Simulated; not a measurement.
This trial cell of Sn₅H was written down by chemical analogy (P-6m2, No. 187). Its size is a guess.

```cif
data_structure
_symmetry_space_group_name_H-M 'P 1'
_symmetry_Int_Tables_number 1
_cell_length_a 3.2000
_cell_length_b 3.2000
_cell_length_c 15.9000
_cell_angle_alpha 90.000
_cell_angle_beta 90.000
_cell_angle_gamma 120.000
_cell_volume 141.00
loop_
_atom_site_label
_atom_site_type_symbol
_atom_site_fract_x
_atom_site_fract_y
_atom_site_fract_z
_atom_site_occupancy
Sn1 Sn 0.00000 0.00000 0.40000 1
Sn2 Sn 0.00000 0.00000 0.60000 1
Sn3 Sn 0.00000 0.00000 0.00000 1
Sn4 Sn 0.00000 0.00000 0.80000 1
Sn5 Sn 0.00000 0.00000 0.20000 1
H1 H 0.33333 0.66667 0.50000 1
```

These are results of DFT PBE, scalar-relativistic, plane waves, PAW, not measurements. Cutoff 420 eV, Gaussian smearing, Γ-centred meshes. Cell and atoms relax first on a coarse mesh, the cell is then made exact in the group found at 0.06 to 0.08 Å, and last on a converged mesh; the steps can't lower the symmetry of their start. No spin polarisation.

A guess keeps its type if space group and coordination stay and the shape of the cell changes little (axis ratios within about 15 %, angles within 6°); the volume may change.

Question: Does this structure survive the relaxation?

Answer: It keeps its type. The symmetry stays P-6m2 (No. 187). The volume per atom grows by 3.8 %, from 23.5 to 24.4 Å³. The shortest distance goes from 2.44 Å (Sn–H) to 2.48 Å (Sn–H). The ratio c/a of the conventional cell changes by a factor of 0.95. Counting neighbours within 15 % of an atom's shortest distance, the start has H 6, Sn 3/8 and the end H 6, Sn 3/8.

Formation energies are uncorrected and refer to the elements' standard structures at the same level (H₂ as a molecule). The references include grey tin.

Question: At what energy does it end?

Answer: +0.23 eV/atom. It can't be a ground state, since the elements alone are lower.

The last run used a 12×12×2 mesh (in the run's order of axes) for its 6-atom cell and Gaussian smearing of 0.10 eV. The cell is a metal run without spin; a magnetic state may lie lower. With hydrogen, zero-point motion can shift formation energies by some tens of meV/atom. A structure relaxed within its symmetry needn't be a true minimum. Another cell of the same search, in P-3m1, lies 151 meV/atom lower, so this cell isn't the stable form at this level.

In counts of neighbours, a slash parts the counts of unlike sites.

Timing: 3 of the runs behind this (PBE cell relaxation; inputs of 6 to 12 atoms) took 22 s to 7.7 min of wall time each, on one thread of Arm Neoverse V2. Launch command: `dft run input.yaml --threads 1 --pin off --max-ram 2560MiB --backend cpu --events-out ev --progress --plain --runs-dir out`. The hosts were shared with other jobs. The program was a development build.
